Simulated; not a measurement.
Relaxed sheet of InPCl₂ (a trial structure of the chair type), cell area A = 15.669 Å²:

```
In P Cl
1.0
     4.25357    0.00000    0.00000
    -2.12678    3.68370    0.00000
     0.00000    0.00000   34.52000
In P Cl
1 1 2
Cartesian
  0.0000 2.4558 16.4301
  2.1268 1.2279 15.6147
  0.0000 2.4558 18.7634
  2.1268 1.2279 13.5418
```

All numbers below come from DFT PBE+D3(BJ), scalar-relativistic, plane waves, PAW. Cutoff 420 eV; k points 9×9×1 on the computed 4-atom cell (Γ-centred); Gaussian smearing, width 0.02 eV; no spin polarisation. The sheet is isolated along c (Coulomb cut-off).

Under biaxial strain, atoms relaxed, stress positive in compression; ΔE is the free energy at this smearing, of which the stress is the derivative:

```
strain (%)  σxx (N/m)  σyy (N/m)  ΔE (meV/cell) thickness (Å)
        -2      0.991      0.991          18.62          5.257
        +2     -0.827     -0.827          16.85          5.191
```

Problem. Which in-plane elastic constants follow from the stresses?

Solution. With εxx = εyy = ε the tension along x is (C11 + C12)ε. The central difference gives C11 + C12 = (0.991 − (-0.827))/0.04 = 45.5 N/m and C22 + C12 = 45.5 N/m. The layer modulus for a change of area, (C11 + C22 + 2C12)/4, is 22.7 N/m.

Problem. Do the energies agree?

Solution. The second difference [ΔE(−ε) + ΔE(+ε)]/(A·ε²) = (18.62 + 16.85) meV/(15.669 Å² × 0.0004) × 16.02 N/m per eV/Å² = 90.7 N/m should equal C11 + C22 + 2C12 = 90.9 N/m; they differ by 0.3 %, so the two routes agree. The stress in compression and in tension differ in size because of the third-order constants.

Problem. The unstrained thickness between the outer atoms is 5.222 Å. How does it respond?

Solution. d ln t/dε = (5.191 − 5.257)/(5.222 × 0.04) = -0.32: the sheet thins as it is stretched, as its bonds turn towards the plane.

Problem. The gap on the k mesh is 1.497 eV at −2 %, 1.255 eV unstrained and 1.025 eV at +2 %. What is its slope?

Solution. On the stretched side -115 meV a percent, on the compressed side -121 meV a percent.

Wall times with 4 atoms in the input, where recorded: PBE+D3(BJ) cell relaxation, 51 s; PBE+D3(BJ) relaxation (5 runs), 70 s to 2.3 min each. They ran on one thread (processor not recorded). The times give a sense of scale, and aren't a controlled comparison. The program was a development build.
